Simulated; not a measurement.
# Sc (hcp): from the first guess to the electronic structure

Task: find the zero-pressure cell of Sc (hcp) and describe its electrons.

Computed with an electronic-structure code (DFT PBEsol, scalar-relativistic, plane waves, PAW, unless a step's input says otherwise).

**Measured values to compare with.**

The values for scandium metal are compiled ones from reference works, suited to a general check of a calculation rather than a fine test. The hexagonal cell has a = 3.31 Å [1] and c = 5.274 ± 0.002 Å, the latter from diffraction data for the α phase [2]. The density is given as 2.992 g/cm³ for the hcp metal [5] and as 2.99 g/cm³ in two other compilations [6, 7], one of them specifying 20 °C [6].

The cohesive energy, from the solid to neutral ground-state atoms at 0 K, is 3.90 eV/atom [8]; a value of 89.9 kcal/mol [10] is the same energy in other units. The enthalpy of atomization at 298.15 K is 377.8 kJ/mol [9], and the same figure is tabulated as the standard enthalpy of sublimation to the monatomic gas [12]. This enthalpy includes the difference in heat content between gas and crystal, which raises it by about 2 kJ/mol over the 0 K energy. A static calculation that omits the zero-point motion of the lattice should give a cohesive energy larger than the 0 K value by roughly 0.03 eV/atom.

The standard entropy at 298 K is 34.6 J/(mol K) [4], and the temperature coefficient of the chemical potential, with its sign reversed, gives 34.64 J/(mol K) [3]. The transition from α to β scandium takes up 4.00 kJ/mol [4]; it occurs at high temperature, near 1600 K, where the metal becomes body-centred cubic, so this enthalpy is not the static energy difference between the two structures.

The quadrupole coupling e²Qq of ⁴⁵Sc in the metal, measured by NMR at room temperature, is 2.02 MHz [11]. Comparison with a computed electric field gradient also requires the nuclear quadrupole moment of ⁴⁵Sc.

Sources

[1] a printed reference work, on periodic table of element crystal structure data
[2] a printed reference work, on crystal structures and lattice constants of metals
[3] a printed reference work, on table of chemical potentials and temperature coefficients
[4] a printed reference work, on thermodynamic properties of rare-earth metals
[5] a printed reference work, on physical and magnetic constants of rare-earth metals
[6] a printed reference work, on unit conversions and physical properties of metals
[7] a printed reference work, on physical constants of elements and inorganic compounds
[8] a printed reference work, on covalent crystals and cohesive energies of elements
[9] a printed reference work, on atomization energies and heats of formation in teaching
[10] a printed reference work, on crystal bonding, cohesive energies and elasticity of elements
[11] a printed reference work, on nuclear quadrupole resonance data for metal compounds
[12] a printed reference work, on standard thermodynamic properties of inorganic substances

The values used for the comparison:

From a printed reference work, data compilation, for a bulk crystal of Sc: lattice constant a 3.31 Å; lattice constant c 5.274 ± 0.002 Å.

The results are compared with them further down.

## Step 1: The starting structure

It takes space group P6_3/mmc (No. 194, hexagonal). The conventional cell has a = 3.310 Å, b = 3.310 Å, c = 5.276 Å, α = 90.00°, β = 90.00°, γ = 120.00°. Sc (site symmetry -6m2) has 12 Sc at 3.26 to 3.31 Å as nearest neighbours.

Structure file:

```
Sc
1.0
     3.31000    0.00000    0.00000
    -1.65500    2.86654    0.00000
     0.00000    0.00000    5.27614
Sc
2
Direct
  0.33333 0.66667 0.75000
  0.66667 0.33333 0.25000
```

## Step 2: Full relaxation

File input.yaml:

```yaml
crystal:
  lattice:
    - [3.31, 0.0, 0.0]
    - [-1.655, 2.8665440865, 0.0]
    - [0.0, 0.0, 5.27614]
  atoms:
    - { symbol: Sc, position: [0.3333333333, 0.6666666667, 0.75] }
    - { symbol: Sc, position: [0.6666666667, 0.3333333333, 0.25] }
basis:
  ecutwfc: 420
  ecutrho_ratio: 4
kpoints:
  mp_grid: { grid: [14, 14, 8] }
hamiltonian:
  xc: pbesol
scf:
  occupations: { method: gaussian, width: 0.05 }
output:
  forces: true
  stress: true
  eigenvalues: true
relax:
  f_tol: 0.01
  max_steps: 60
  cell: { stress_tol: 0.15 }
```

Output (excerpt; [...] marks lines left out):

```text
Warning: RAYON_NUM_THREADS=4 ignored (pool sized by the plan → 4); use --threads N
[...]
Pseudopotentials: kind: paw
Pseudopotential: Sc, paw, valence charge 11, recommended cutoff 420 eV (normal), Sc.paw
Functional definition: PBEsol
[...]
Crystal: 2 atoms, lattice volume = 50.061 Å³
Basis set: ecut = 420 eV, 989 PW (Γ), exchange–correlation on 48×48×72 points (8 copies of the dense FFT grid, shifted against one another)
Bands: 15, of which v1, the nominal top of the filled ones, is band 11 counted from 1 (10 counted from 0)
Symmetry: 24 space group operations
Space group: P63/mmc (ITA 194), of the structure as read, at distance tolerance 3.7e-5 Å
k-points: 120 of 1568
[...]
SCF iter   1: F=—  HF=-4222.712250 eV  |F-HF|=—  |Δ(HF+E_count)|=         —  Δρ=4.20e-3  dr2=8.75e-3  ethr=1.77e-3  ⟨swp⟩=3.4  Hψ=7553  notcnv=0
[...]
relax step   1: F+E_penalty+E_count = -4222.70856636 eV  Δ(F+E_penalty+E_count) = +0.000e0 eV  max|allowed force component| = 6.939e-17 eV/Å  Δτ_max = 0.0000 Å  P = -2.957 GPa  Ω = 50.061 Å³  (6 SCF iters, dr2 threshold 1.00e-7 eV, accepted)
[...]
relax step   3: F+E_penalty+E_count = -4222.74143284 eV  Δ(F+E_penalty+E_count) = -1.669e-3 eV  max|allowed force component| = 1.110e-16 eV/Å  Δτ_max = 0.0000 Å  P = +0.012 GPa  Ω = 47.214 Å³  energy of the carried Pulay correction = +2.029e-4 eV  (6 SCF iters, dr2 threshold 2.00e-7 eV, accepted)
[...]
relax step   4: F+E_penalty+E_count = -4222.74121973 eV  Δ(F+E_penalty+E_count) = +2.131e-4 eV  max|allowed force component| = 8.327e-17 eV/Å  Δτ_max = 0.0000 Å  P = +0.013 GPa  Ω = 47.214 Å³  stress off target by 8.32e-2 GPa  SCF on the basis re-selected at this cell (its energy is not [...]
SCF converged after 8 iterations
Free energy (F): -4222.741220 eV
[...]
E sigma→0 (E₀):  -4222.739218 eV
Entropy (-TS):   -0.004004 eV (-2.002 meV/atom)
Fermi energy:    9.654013 eV
[...]
--- Forces (eV/Å), atoms counted from 1 ---
  atom   1  Sc    -0.00000000    -0.00000000     0.00000000
  atom   2  Sc     0.00000000     0.00000000    -0.00000000
[...]
--- Stress (GPa, compression-positive) ---
        0.061096      -0.000000       0.000000
       -0.000000       0.061096       0.000000
        0.000000       0.000000      -0.083170
  P = ⅓ Tr σ = 0.0130 GPa (0.130 kbar)
--- Band table (eV; the first three rows and the last of 120) ---
  k-point 0: bands = ["-39.4421", "-39.3540", "-18.4051", "-18.0025", "-18.0025", "-17.9237", "-17.9237", "-17.8894", "4.4412", "7.9525", "10.3888", "11.2885", "11.2885", "11.5859", "11.7727"]
[...]
--- Relaxed structure (3 steps of the walk, 3 accepted, 1 SCFs on fresh bases) ---
  F+E_penalty+E_count = -4222.74121973 eV   max|allowed force component| = 8.327e-17 eV/Å   (the final SCF, on the basis selected at the relaxed cell)
  cell:  # Å, volume = 47.2137 Å³
    - [3.274292812566353, 1.787343156625521e-33, 0.0]
    - [-1.6371464062831764, 2.835620755111261, 4.99317606102571e-35]
    - [3.6761612795796714e-34, 9.190403198949178e-35, 5.085131017662782]
  atoms:
    - { symbol: Sc, position: [0.33333333333333337, 0.6666666666666667, 0.7500000000000001] }
    - { symbol: Sc, position: [0.6666666666666667, 0.33333333333333337, 0.25000000000000006] }
```

Run time: 5.4 s. Hardware: 4 threads of an x86-64 CPU, shared host; peak memory 0.5 GiB.

How the relaxation went:

```
step  energy from step 1 (meV/atom)  largest force component (eV/Å)  pressure (GPa)  volume (Å³/atom)
   1                            0.0                           0.000           -2.96            25.031
   2                          -15.6                           0.000            0.67            23.349
   3                          -16.4                           0.000            0.01            23.607
   4                          -16.3                           0.000            0.01            23.607
```

Step 1 is the start. Step 4 repeats the geometry before it on a plane-wave basis chosen anew for the final cell, which shifts the energy by +0.1 meV/atom.

In short: volume 23.607 Å³/atom, pressure 0.01 GPa, a metal on this mesh.

## Step 3: The cell, before and after

How the cell compares, before and after:

| cell as typed | before | after | change |
| --- | --- | --- | --- |
| a (Å) | 3.310 | 3.274 | -1.1 % |
| b (Å) | 3.310 | 3.274 | -1.1 % |
| c (Å) | 5.276 | 5.085 | -3.6 % |
| volume (Å³/atom) | 25.031 | 23.607 | -5.7 % |
| shortest distance (Å) | 3.258 | 3.168 | -2.7 % |
| space group | P6_3/mmc | P6_3/mmc | same |

## Step 4: A single point with the electronic structure

File input.yaml:

```yaml
crystal:
  lattice:
    - [3.2742928126, 0.0, 0.0]
    - [-1.6371464063, 2.8356207551, 0.0]
    - [0.0, 0.0, 5.0851310177]
  atoms:
    - { symbol: Sc, position: [0.3333333333, 0.6666666667, 0.75] }
    - { symbol: Sc, position: [0.6666666667, 0.3333333333, 0.25] }
basis:
  ecutwfc: 420
  ecutrho_ratio: 4
kpoints:
  mp_grid: { grid: [14, 14, 8] }
  band_path:
    path:
      - [[0.0, 0.0, 0.0], [0.5, 0.0, 0.0], [0.33333333, 0.33333333, 0.0], [0.0, 0.0, 0.0], [0.0, 0.0, 0.5], [0.5, 0.0, 0.5], [0.33333333, 0.33333333, 0.5], [0.0, 0.0, 0.5]]
      - [[0.5, 0.0, 0.5], [0.5, 0.0, 0.0]]
      - [[0.33333333, 0.33333333, 0.5], [0.33333333, 0.33333333, 0.0]]
    npoints: 14
hamiltonian:
  xc: pbesol
scf:
  occupations: { method: gaussian, width: 0.05 }
output:
  forces: true
  stress: true
  eigenvalues: true
  populations: true
  dos: { projected: true, de: 0.02, nscf_kmesh: { grid: [21, 21, 12] } }
  bader: true
```

Output:

```text
Warning: RAYON_NUM_THREADS=4 ignored (pool sized by the plan → 4); use --threads N
Engine: dft, x86_64-unknown-linux-gnu
[... 3 set-up lines as earlier in the session ...]
  exchange = pbesol_x
  correlation = pbesol_c
Crystal: 2 atoms, lattice volume = 47.214 Å³
Basis set: ecut = 420 eV, 953 PW (Γ), exchange–correlation on 48×48×72 points (8 copies of the dense FFT grid, shifted against one another)
Bands: 15, of which v1, the nominal top of the filled ones, is band 11 counted from 1 (10 counted from 0)
[... 1 set-up line as earlier in the session ...]
Space group: P63/mmc (ITA 194), of the structure as read, at distance tolerance 3.6e-5 Å
k-points: 120 of 1568
Non-local potential: Sc, projectors of the file, l = 0: 3, l = 1: 2, l = 2: 3, l = 3: 1
PAW form: soft (Blöchl's): semilocal exchange-correlation on the pseudo side does not see the compensation charge
PAW frozen core: Sc, regenerated for the run's functional, and the local potential with it (the file was generated under x = pbe(κ = 0.804, μ = 0.2195149727645171), c = pbe(β = 0.06672455060314922))
PAW one-centre angular grid: Sc, 590 points (default); XC on 64 Gauss nodes
Initial density: superposition of atomic densities (neutral atoms: chi_scale 0, normalization atom), corrected by the library's trained network
Initial wavefunctions: pseudopotential atomic-orbital guess
Functional: x = pbesol(κ = 0.804, μ = 0.12345679012345678), c = pbesol(β = 0.046)
SCF iter   1: F=—  HF=-4222.744857 eV  |F-HF|=—  |Δ(HF+E_count)|=         —  Δρ=4.45e-3  dr2=8.77e-3  ethr=1.77e-3  ⟨swp⟩=3.6  Hψ=7552  notcnv=0
preconditioner: auto → none  [metal: Δε(μ)=0.016 eV  Ē_g=2.585 eV  σ=0.050 eV  W_gap=0.17  n_scr=8 (ndim 8)  ℏωp=13.2 eV  f_vac=0.000  D(μ)=3.29/eV (n_scr^D=34)  sad-step TF]
SCF iter   2: F=—  HF=-4222.741940 eV  |F-HF|=—  |Δ(HF+E_count)|=   2.92e-3  Δρ=2.20e-3  dr2=2.43e-3  ethr=3.99e-5  ⟨swp⟩=2.4  Hψ=3488  notcnv=0  defer=27
SCF iter   3: F=—  HF=-4222.741248 eV  |F-HF|=—  |Δ(HF+E_count)|=   6.93e-4  Δρ=1.48e-4  dr2=7.03e-6  ethr=1.10e-5  ⟨swp⟩=3.0  Hψ=3459  notcnv=0  defer=27
SCF iter   4: F=—  HF=-4222.741220 eV  |F-HF|=—  |Δ(HF+E_count)|=   2.80e-5  Δρ=2.49e-5  dr2=2.05e-7  ethr=3.20e-8  ⟨swp⟩=2.0  Hψ=2131  notcnv=0  defer=27
iter 5 did not close the SCF: its close was put off for the readings that it lacked (scf_convergence_deferred on its scf_iter line)
SCF iter   5: F=-4222.741220 eV  HF=-4222.741220 eV  |F-HF|=2.91e-10  |Δ(HF+E_count)|=   1.76e-7  Δρ=3.55e-6  dr2=2.97e-9  ethr=9.32e-10  ⟨swp⟩=2.0  Hψ=2858  notcnv=0  defer=27
SCF iter   6: F=-4222.741220 eV  HF=-4222.741220 eV  |F-HF|=6.91e-11  |Δ(HF+E_count)|=  9.25e-10  Δρ=5.92e-7  dr2=1.32e-10  ethr=1.35e-11  ⟨swp⟩=1.7  Hψ=5747  notcnv=0
SCF 1 converged in 6 iterations: F = -4222.741220 eV  dr2 = 1.32e-10
NSCF: frozen V_eff on 129 k-points
NSCF: frozen V_eff on 336 k-points
SCF converged after 6 iterations
Free energy (F): -4222.741220 eV
Harris-Foulkes:  -4222.741220 eV  (|F-HF|=6.91e-11)
Internal energy: -4222.737215 eV  (E = F + TS)
E sigma→0 (E₀):  -4222.739218 eV
Entropy (-TS):   -0.004004 eV (-2.002 meV/atom)
Fermi energy:    9.654012 eV
--- Per-component energies (eV) ---
  E_band       = -324.868689
  E_kinetic    = 521.357458
  E_local      = -1651.990487  (includes V_loc(G=0)·N_el)
  E_nonlocal   = 169.034279
  E_hartree    = 562.706858
  E_xc         = -206.306935
  E_vxc        = -256.603318  (∫ρ·V_xc dr)
  E_paw        = -1864.215133  (= ΣΔE_a)
  E_vpaw       = -232.080183  (= ΣTr[D̂ρ^β])
  E_aug_tail   = 0.000019  (compensation charges beyond the density's cutoff)
  E_ewald      = -1753.581324
  E_core_change = 0.258050  (= ΣΔE_core)
  E_smearing   = -0.004004  (= −TS)
  E_closure    = 0.000000  (closes the sum)
  Σ components = -4222.741220   (vs F -4222.741220, Δ=0.00e0)
--- Forces (eV/Å), atoms counted from 1 ---
  atom   1  Sc     0.00000000    -0.00000000     0.00000000
  atom   2  Sc     0.00000000     0.00000000    -0.00000000
  max |Σ_I F_I| component: 3.70e-17 eV/Å
--- Stress (GPa, compression-positive) ---
        0.061099      -0.000000       0.000000
       -0.000000       0.061099      -0.000000
        0.000000      -0.000000      -0.083176
  P = ⅓ Tr σ = 0.0130 GPa (0.130 kbar)
--- Band table (eV; the first three rows and the last of 120) ---
  k-point 0: bands = ["-39.4421", "-39.3540", "-18.4051", "-18.0025", "-18.0025", "-17.9237", "-17.9237", "-17.8894", "4.4412", "7.9525", "10.3888", "11.2885", "11.2885", "11.5859", "11.7727"]
  k-point 1: bands = ["-39.4388", "-39.3574", "-18.3862", "-17.9995", "-17.9995", "-17.9268", "-17.9268", "-17.9098", "4.5519", "7.8176", "10.3243", "11.2277", "11.2277", "11.5098", "11.7007"]
  k-point 2: bands = ["-39.4293", "-39.3670", "-18.3321", "-17.9910", "-17.9910", "-17.9676", "-17.9353", "-17.9353", "4.8760", "7.3975", "10.2757", "11.1434", "11.1434", "11.2969", "11.5294"]
  k-point 119: bands = ["-39.3542", "-39.3542", "-18.3016", "-18.3016", "-18.1651", "-18.1651", "-17.9753", "-17.9753", "9.0611", "9.0611", "9.6468", "9.6468", "9.9508", "9.9508", "12.1368"]
--- Löwdin populations: 2 sites ---
  site symbol       q [e]
     0     Sc     10.8806
     1     Sc     10.8806
  spilling = 0.010850 (of n_electrons = 22.000000)
--- Bader charges: 2 sites ---
  site symbol  charge [e]  shift [e] shared [e]
     0     Sc      0.1383     0.0000     0.0000
     1     Sc      0.1383     0.0000     0.0000
  maxima off the nuclei: 2, with 0.2767 electrons
  on the straight line to a nucleus their density falls by 1.0e-3 of itself; PAW files or a low cutoff
  can make one that falls by little (a run on other files and one at a higher cutoff tell): if they did, read the shared
  charge, to which what the maxima have on the atom's side is counted
  estimated error of the sums over rays = 4.8e-4 e
```

Run time: 6.3 s. Hardware: 4 threads of an x86-64 CPU, shared host; peak memory 0.48 GiB.

Result: volume 23.607 Å³/atom, pressure 0.01 GPa, metallic.

Levels next to the Fermi level at the named points, in eV from the Fermi level:

```
point             filled           empty
    Γ        -5.21 -1.70            0.73
    M  -1.12 -0.73 -0.33       1.36 1.36
    K  -0.73 -0.64 -0.56       1.05 1.05
    A        -3.61 -3.61       1.01 1.01
    L        -1.54 -1.54  0.08 0.08 1.35
    H  -0.44 -0.16 -0.16       0.30 0.30
```

Empty levels over 1.5 eV, where the set of bands solved is no longer complete, are left out.

Where fewer filled levels are listed, no further ones lie within 9 eV under the Fermi level in the band file.

Bands that cross the Fermi level on the path (counted from 0), with the number of crossings: 10: 5, 11: 5.

Counts of states by energy window, in eV from the Fermi level:

```
from  to  total  Sc 3d  Sc 4s
  -7  -6   0.00   0.00   0.00
  -6  -5   0.01   0.00   0.01
  -5  -4   0.21   0.00   0.19
  -4  -3   0.41   0.03   0.36
  -3  -2   0.71   0.18   0.51
  -2  -1   1.61   1.02   0.54
  -1   0   2.87   2.50   0.18
   0   1   2.52   2.18   0.09
```

The projection uses the shells of the potentials' files: it has no valence p orbitals on Sc, so such weight is missing from the shares.

## Step 5: What came out

| quantity | value |
| --- | --- |
| space group | P6_3/mmc (No. 194) |
| conventional cell | a = 3.274 Å, b = 3.274 Å, c = 5.085 Å, α = 90.00°, β = 90.00°, γ = 120.00° |
| volume | 23.607 Å³/atom |
| pressure | 0.01 GPa |
| gap | none (metal) |
| states at the Fermi level | about 3.1 (mean within 0.5 eV; 3.9 at the level itself) per eV per cell |

In words: From the first run shown, the volume went from 25.03 to 23.61 Å³/atom (-5.7 %) in one relaxation, where the pressure is zero within 0.01 GPa. Bands cross the Fermi level, so it is a metal at this level; the largest share of the states at the Fermi level is Sc 3d (95 % of the projected weight). A measured lattice constant a of Sc is 3.31 Å (a printed reference work, data compilation); the calculated 3.274 Å misses it by -1.1 %. The calculation is for 0 K without zero-point motion. A measured lattice constant c of Sc is 5.274 Å (a printed reference work, data compilation); the calculated 5.085 Å misses it by -3.6 %.
